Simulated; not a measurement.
# Ionic part of the dielectric constant of MoWSe4, mode by mode

Computed with DFT PBE, scalar-relativistic, plane waves, PAW. Cutoff 420 eV, 12×12×2 k-points (Γ-centred), fixed occupations. No spin polarisation. Phonons by linear response, acoustic sum rule imposed.

Space group P-6m2 (No. 187), hexagonal, a = 3.321 Å, c = 15.722 Å. Mo has 6 Se at 2.54 Å; around W lie 6 Se at 2.55 Å; around Se on its first site lie 3 W at 2.55 Å; Se on its second site has 3 Mo at 2.54 Å.

The cell was found from a structure generator's guess, not taken from experiment. Spin–orbit coupling is left out, which matters for heavy elements. The run warned that its linear response isn't converged on this k mesh, so dielectric tensors, Born charges and infrared intensities are rough, and the frequencies may be too. Modes under 40 cm⁻¹ are poorly fixed. No dispersion correction is applied, so modes and constants that involve weak contacts between layers, chains or molecules come out too soft.

The primitive cell has V = 150.13 Å³ and ε∞,yy = 13.292. Each polar mode adds Δε = (4.92064×10⁷/V)·S/ν² along y, with S its oscillator strength in e²/amu, ν in cm⁻¹ and V in Å³.

Task: From these modes, find each Δε and ε0,yy.
```json
{"ν (cm⁻¹)": "238.76", "S_yy (e²/amu)": "0.01615"}
{"ν (cm⁻¹)": "277.09", "S_yy (e²/amu)": "0.05181"}
```

Result:
```csv
ν (cm⁻¹),Δε
238.76,0.09
277.09,0.22
```

The sum is 0.31, so ε0,yy = 13.60; the run's tensor has 13.61.

Task: Where do the longitudinal modes lie for a wave vector along y?

Result: At 239.54, 279.43 cm⁻¹. The Lyddane–Sachs–Teller product Π(ν_LO/ν_TO)² = 1.02 agrees with ε0/ε∞ = 1.02.
